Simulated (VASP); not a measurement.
# Pt₁₂H: harmonic vibrations of an adsorbate

Pt₁₂H, slab, 13 atoms in the cell. PBE, harmonic vibrations; PAW potentials Pt, H (PBE set).

Atoms left free: the adsorbate.

## Input

INCAR.step1:
```
PREC = Accurate
ENCUT = 250
EDIFF = 1E-7
ISMEAR = 1
SIGMA = 0.1
LREAL = False
LASPH = True
NELM = 100
ALGO = Normal
LWAVE = False
LCHARG = False
KPAR = 2
IBRION = 2
NSW = 100
ISIF = 2
EDIFFG = -0.01
POTIM = 0.5
```

INCAR.step2, as INCAR.step1 but for:
```
- IBRION = 2
- NSW = 100
- ISIF = 2
- EDIFFG = -0.01
- POTIM = 0.5
+ IBRION = 5
+ NFREE = 4
+ POTIM = 0.015
+ NSW = 1
```

KPOINTS:
```
k-points
0
Gamma
  4 4 1
```

POSCAR.step1:
```
HPt12
1.0
    5.5462627489      0.0000000000      0.0000000000
    2.7731313745      4.8032044366      0.0000000000
    0.0000000000      0.0000000000     19.6985045714
Pt H
12 1
Selective dynamics
Direct
    0.1666666667      0.1666666667      0.3045916495  F F F
    0.6666666667      0.1666666667      0.3045916495  F F F
    0.1666666667      0.6666666667      0.3045916495  F F F
    0.6666666667      0.6666666667      0.3045916495  F F F
   -0.1666666667      0.3333333333      0.4195370393  T T T
    0.3333333333      0.3333333333      0.4195370393  T T T
   -0.1666666667      0.8333333333      0.4195370393  T T T
    0.3333333333      0.8333333333      0.4195370393  T T T
    0.0000000000      0.0000000000      0.5344824290  T T T
    0.5000000000      0.0000000000      0.5344824290  T T T
    0.0000000000      0.5000000000      0.5344824290  T T T
    0.5000000000      0.5000000000      0.5344824290  T T T
    0.1666666667      0.1666666667      0.5598650665  T T T
```

POSCAR.step2:
```
HPt12
1.0
    5.5462627489      0.0000000000      0.0000000000
    2.7731313745      4.8032044366      0.0000000000
    0.0000000000      0.0000000000     19.6985045714
Pt H
12 1
Selective dynamics
Direct
    0.1666666667      0.1666666667      0.3045916495  F F F
    0.6666666667      0.1666666667      0.3045916495  F F F
    0.1666666667      0.6666666667      0.3045916495  F F F
    0.6666666667      0.6666666667      0.3045916495  F F F
    0.8342272420      0.3328863789      0.4232377790  F F F
    0.3328863789      0.3328863789      0.4232377790  F F F
    0.8333333333      0.8333333333      0.4255337723  F F F
    0.3328863789      0.8342272420      0.4232377790  F F F
    0.9975267419      0.9975267419      0.5449299816  F F F
    0.5049465161      0.9975267419      0.5449299816  F F F
    0.9975267419      0.5049465161      0.5449299816  F F F
    0.5000000000      0.5000000000      0.5397271255  F F F
    0.1666666667      0.1666666667      0.5919106912  T T T
```

Commands (each step's output is kept before the next begins):
```
cat potpaw_PBE.64/Pt/POTCAR potpaw_PBE.64/H/POTCAR > POTCAR
cp INCAR.step1 INCAR
cp POSCAR.step1 POSCAR
mpirun -np 8 vasp_std > vasp.out
# POSCAR: the relaxed cell, only the named atoms free
cp INCAR.step2 INCAR
cp POSCAR.step2 POSCAR
mpirun -np 8 vasp_std > vasp.out
```

## Result

- Vibrations (cm⁻¹; a negative value is imaginary): 1124, 581, 581
- Zero-point energy (eV): 0.142
- Vibrational entropy at 298 K (meV/K): 0.044
- Displaced cells: 12
- Ionic steps, all stages: 34
- Electronic steps, all stages: 521

The slab is face-centred cubic Pt(111), in-plane cell 5.55 × 5.55 Å, with 4 × 4 k points.

Limits: the slab is thin and the surface cell small, so the value carries both errors.

VASP 6.6.1 took 305 s on 8 cores (Intel Xeon 6975P-C (Granite Rapids)), a shared host.
